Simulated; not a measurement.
Relaxing cadmium (omega (AlB2-type))

Theory: DFT, PBE, plane waves (420 eV) with PAW, scalar-relativistic.

k-point mesh 7×7×10, Fermi-Dirac smearing 0.1 eV, no spin polarisation. Cell and atoms relax.

Starting structure:

```yaml
crystal:
  lattice:
    - [4.959407163, 0.0, 0.0]
    - [-2.4797035815, 4.2949725909, 0.0]
    - [0.0, 0.0, 3.0401165909]
  atoms:
    - { symbol: Cd, position: [0.0, 0.0, 0.0] }
    - { symbol: Cd, position: [0.3333333333, 0.6666666667, 0.5] }
    - { symbol: Cd, position: [0.6666666667, 0.3333333333, 0.5] }
hamiltonian:
  xc: pbe
  pseudopotentials:
    kind: paw
    paw:
      Cd: "pseudopotentials/Cd.paw"
basis:
  ecutwfc: 420
  fft_grid_basis: typed
kpoints:
  mp_grid: { grid: [7, 7, 10], shift: [0, 0, 0] }
magnetization:
  spin_polarized: false
scf:
  occupations: { method: fermi_dirac, width: 0.1 }
relax:
  max_steps: 60
  f_tol: 0.01
  cell: {}
```

The pressure at the start is 4.5 GPa. By how much does the volume change?

From 21.59 to 23.66 Å³ per atom, 9.6 %. The final cell has a = 5.146 Å, c = 3.095 Å (c/a = 0.602).

How much energy does the relaxation gain?

26.6 meV per atom.

Path of the relaxation (the plane waves are chosen anew near the end, which can shift the energy a little):

```tsv
step	E − E(final) (meV/atom)	V (Å³/atom)	P (GPa)	max force (eV/Å)
0	26.64	21.585	4.46	0.000
1	1.03	23.797	-0.18	0.000
2	0.77	23.698	-0.05	0.000
3	0.63	23.633	0.04	0.000
4	0.63	23.660	0.00	0.000
5	0.00	23.660	-0.03	0.000
```

Cost: the PBE relaxation behind this (3 atoms in its input) took 38 s on one thread (processor not recorded). The program was a development build.
